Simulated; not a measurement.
The calculation used an electronic-structure code, DFT PBE, scalar-relativistic, plane waves, PAW. Settings: cutoff 420 eV, Γ-centred meshes spaced at most about 0.3 Å⁻¹, and about 0.25 Å⁻¹ or finer for metals (2π included), Gaussian smearing. Cells run with spin keep no moment; the others have no spin polarisation.

All energies are static (0 K, no zero-point motion).

Question: Order these relaxed structures of Te3MoPt by energy, lowest first, with the energy over the lowest of them.
A.

```cif
data_structure
_symmetry_space_group_name_H-M 'R-3m:H'
_symmetry_Int_Tables_number 166
_cell_length_a 6.3765
_cell_length_b 6.3765
_cell_length_c 11.6532
_cell_angle_alpha 90.000
_cell_angle_beta 90.000
_cell_angle_gamma 120.000
_cell_volume 410.34
loop_
_atom_site_label
_atom_site_type_symbol
_atom_site_symmetry_multiplicity
_atom_site_Wyckoff_symbol
_atom_site_fract_x
_atom_site_fract_y
_atom_site_fract_z
_atom_site_occupancy
Te1 Te 9 e 0.16667 0.33333 0.33333 1
Mo1 Mo 3 b 0.33333 0.66667 0.16667 1
Pt1 Pt 3 a 0.00000 0.00000 0.00000 1
```

B.

```cif
data_structure
_symmetry_space_group_name_H-M 'P4mm'
_symmetry_Int_Tables_number 99
_cell_length_a 4.1341
_cell_length_b 4.1341
_cell_length_c 8.2906
_cell_angle_alpha 90.000
_cell_angle_beta 90.000
_cell_angle_gamma 90.000
_cell_volume 141.69
loop_
_atom_site_label
_atom_site_type_symbol
_atom_site_symmetry_multiplicity
_atom_site_Wyckoff_symbol
_atom_site_fract_x
_atom_site_fract_y
_atom_site_fract_z
_atom_site_occupancy
Te1 Te 1 b 0.50000 0.50000 0.07231 1
Te2 Te 2 c 0.00000 0.50000 0.55027 1
Mo1 Mo 1 b 0.50000 0.50000 0.76481 1
Pt1 Pt 1 a 0.00000 0.00000 0.90425 1
```

Answer: B (0 meV/atom), A (400 meV/atom). Forms: B P4mm; A R-3m. Counting Te atoms around Mo and Pt (those within 1.25 times the shortest such distance or 1.15 times the sum of covalent radii; a plus sign parts nearer from farther groups; the shortest distance is added where it is long for a bond): B has Mo 5, Pt 4+4 from 3.2 Å; A has Mo 6, Pt 6. B holds Te–Te nets (shortest 2.92 Å); in A the shortest Te–Te distance is 3.19 Å, near bonding range too. Both come from invented guesses. Even the lowest of the cells shown lies +0.39 eV/atom against the elements.

Weakly bound directions are ill-defined at this level, which has no dispersion term (P4mm), and this can change margins and order among such cells. These runs have no spin–orbit coupling, which can matter for Pt and Te. Cells relaxed within their symmetry can be saddle points. Some structure types and database cells were kept out of the candidates from the start, so a known form may be missing.
